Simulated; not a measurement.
The calculation used an electronic-structure code, DFT PBE, scalar-relativistic, plane waves, PAW. All cells share a 420 eV cutoff and Γ-centred k meshes spaced at most about 0.3 Å⁻¹ (about 0.25 or finer for metals, 2π included). Spin is collinear.

All energies are static (0 K, no zero-point motion).

**Question.** Order these relaxed structures of CaCrC₄N₄ by energy, lowest first, with the energy over the lowest of them.
1.
(parallel moments up to 2.8 μB)
```
CELL_PARAMETERS angstrom
4.80716 -5.46709 0.00000
4.80716 5.46709 0.00000
0.00000 0.00000 3.83444
ATOMIC_POSITIONS crystal
Ca 0.50000 0.50000 0.65588
Cr 0.00000 0.00000 0.98561
C 0.81661 0.18339 0.87724
C 0.79042 0.79042 0.09127
C 0.20958 0.20958 0.09127
C 0.18339 0.81661 0.87724
N 0.71437 0.28563 0.78768
N 0.67287 0.67287 0.17439
N 0.32714 0.32714 0.17439
N 0.28563 0.71437 0.78768
```

2.
(parallel moments up to 2.7 μB)
```
CELL_PARAMETERS angstrom
6.43372 0.00000 0.00000
0.00000 6.43372 0.00000
0.00000 0.00000 6.43372
ATOMIC_POSITIONS crystal
Ca 0.50000 0.50000 0.50000
Cr 0.00000 0.00000 0.00000
C 0.18388 0.18388 0.18388
C 0.18388 0.81612 0.81612
C 0.81612 0.18388 0.81612
C 0.81612 0.81612 0.18388
N 0.28906 0.28906 0.28906
N 0.28906 0.71094 0.71094
N 0.71094 0.28906 0.71094
N 0.71094 0.71094 0.28906
```

3.
(parallel moments up to 2.8 μB)
```
CELL_PARAMETERS angstrom
6.54916 0.00000 0.00000
0.00000 6.54916 0.00000
0.00000 0.00000 6.54916
ATOMIC_POSITIONS crystal
Ca 0.00000 0.00000 0.00000
Cr 0.50000 0.50000 0.50000
C 0.22045 0.22045 0.22045
C 0.22045 0.77955 0.77955
C 0.77955 0.22045 0.77955
C 0.77955 0.77955 0.22045
N 0.32387 0.32387 0.32387
N 0.32387 0.67613 0.67613
N 0.67613 0.32387 0.67613
N 0.67613 0.67613 0.32387
```

**Answer.** 1 (0 meV/atom), 2 (115 meV/atom), 3 (218 meV/atom). Forms: cell 1 Cmm2; cell 2 P-43m; cell 3 P-43m. Origin: cell 1, invented, then shaken at random and relaxed again; cell 2 and cell 3, invented. Shaken at random and relaxed again, cell 2 falls into cell 1, 115 meV/atom lower, so it is a saddle point or a shallow minimum.

In such compounds of Cr a zero gap at this level may well be an artefact, since no Hubbard U is applied. Another magnetic order may lie lower. Cells without such a test can be saddle points. Some candidate types were left out of the draw beforehand, so a known form may be missing.
